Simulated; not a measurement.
A first try at a comparison of enthalpies under pressure of two structures of Te, using the DFT code, driven from Python.

Script `te.py`:
```python
'''Enthalpies of two structures of Te under pressure.'''

import dft
import numpy as np
from tabulate import tabulate


def diamond(A, a):
    return dft.Crystal.diamond(A, a=a)


def hcp(first, a):
    return (
        dft.Lattice.from_parameters(a, a, 1.633 * a, alpha=90, beta=90, gamma=120)
        .space_group(194)
        .atom(first, (1 / 3, 2 / 3, 0.25))
    )


def ground_state(name, crystal, pressure=0.0):
    calc = (
        crystal.calculation()
        .functional('pbe')
        .basis(420)
        .kpoints(spacing=0.33)
        .occupations('fermi_dirac', width=0.02)
        .scf(tolerance=1.0)
    )
    calc = calc.relax(force_tolerance=0.02, max_steps=30, cell=True, pressure=pressure)
    return calc.run()


def volume_per_atom(outcome):
    return abs(np.linalg.det(outcome.lattice.cell_ang)) / len(outcome.lattice.sites)

phases = {}
phases['diamond'] = diamond('Te', 6.47)
phases['hcp'] = hcp('Te', 3.33)

# H = E + PV, with 1 eV per cubic angstrom equal to 160.2 GPa
pressures = [0, 5, 10, 20]
enthalpy, volume = {name: [] for name in phases}, {name: [] for name in phases}
for p in pressures:
    for name, crystal in phases.items():
        o = ground_state(name, crystal, pressure=p)
        volume[name].append(volume_per_atom(o))
        enthalpy[name].append(o.report['energy_sigma0_ev'] / len(o.lattice.sites) + p * volume[name][-1] / 160.21766)
gap = np.array(enthalpy['hcp']) - np.array(enthalpy['diamond'])
rows = [(p, va, vb, 1000 * d) for p, va, vb, d in zip(pressures, volume['diamond'], volume['hcp'], gap)]
print(tabulate(rows, headers=['P (GPa)', 'V diamond (A^3/atom)', 'V hcp (A^3/atom)', 'H(hcp) - H(diamond) (meV/atom)'], floatfmt='.4f', tablefmt='psql'))
crossings = [p0 - g0 * (p1 - p0) / (g1 - g0) for p0, p1, g0, g1 in zip(pressures, pressures[1:], gap, gap[1:]) if g0 * g1 < 0]
print('crossing near', [round(float(p), 1) for p in crossings], 'GPa') if crossings else print('no crossing in this range')
```

```console
$ python te.py
DeckWarning: scf.convergence.dr2_threshold = 1e0 eV is looser than this run's default, which is 1e-7 eV or tighter. The error in the forces grows as the threshold's square root, so leave the key out unless less accurate forces are enough
DeckWarning: relax.cell: scf.convergence.dr2_threshold = 1e0 eV is looser than the 2e-10 eV advised for a relaxation that steers and ends on the stress (1e-10 eV for each atom of the cell: 2). What an SCF threshold leaves in a stress goes as its square root, and in the free energy as the threshold itself, and one threshold admits the most on a small cell: of the crystals measured, under no hybrid functional and no lock of the moments, on runs that ended without the residual-converged pass, on [...]
+-----------+------------------------+--------------------+----------------------------------+
|   P (GPa) |   V diamond (A^3/atom) |   V hcp (A^3/atom) |   H(hcp) - H(diamond) (meV/atom) |
|-----------+------------------------+--------------------+----------------------------------|
|         0 |                46.3577 |            30.8113 |                        -211.8771 |
|         5 |                40.1370 |            27.6612 |                        -638.6625 |
|        10 |                36.6638 |            25.4993 |                       -1008.5880 |
|        20 |                32.4654 |            22.9795 |                       -1645.8620 |
+-----------+------------------------+--------------------+----------------------------------+
no crossing in this range
```
(Warnings from the package without file and line, shortened.)

No error stopped it. What is wrong with the input all the same?

The fault: the SCF tolerance is far too loose. The change:

```diff
--- before
+++ after
@@ -26,3 +26,2 @@
         .occupations('fermi_dirac', width=0.02)
-        .scf(tolerance=1.0)
     )
```

The mended script runs so:

```console
$ python te.py
+-----------+------------------------+--------------------+----------------------------------+
|   P (GPa) |   V diamond (A^3/atom) |   V hcp (A^3/atom) |   H(hcp) - H(diamond) (meV/atom) |
|-----------+------------------------+--------------------+----------------------------------|
|         0 |                46.3091 |            30.8114 |                        -211.8776 |
|         5 |                40.1235 |            27.9708 |                        -640.8117 |
|        10 |                36.6631 |            25.5003 |                       -1008.5888 |
|        20 |                32.4721 |            22.9792 |                       -1645.8642 |
+-----------+------------------------+--------------------+----------------------------------+
no crossing in this range
```

What to keep in mind:
- Absolute energies stand on the zero of these potentials, so only differences at equal settings mean something.
- At a fixed pressure a relaxation lowers the enthalpy F + PV, while F alone can rise.
- For the metals among these phases the mesh is modest: differences between phases can be off by up to 40 meV an atom.
- Only these two structures are compared, at zero temperature and with their symmetry kept; either may be hypothetical, and another phase may be lower than both. Differences under about 40 meV an atom lie within the error of mesh and functional.
- The cells are prototypes set up for this calculation and needn't exist.
- Run time: 41 s on 1 thread of AMD EPYC 9R14 (Zen 4) (shared host), peak memory 0.46 GiB.

(Lines on the test bed's own set-up are left out of the output.)
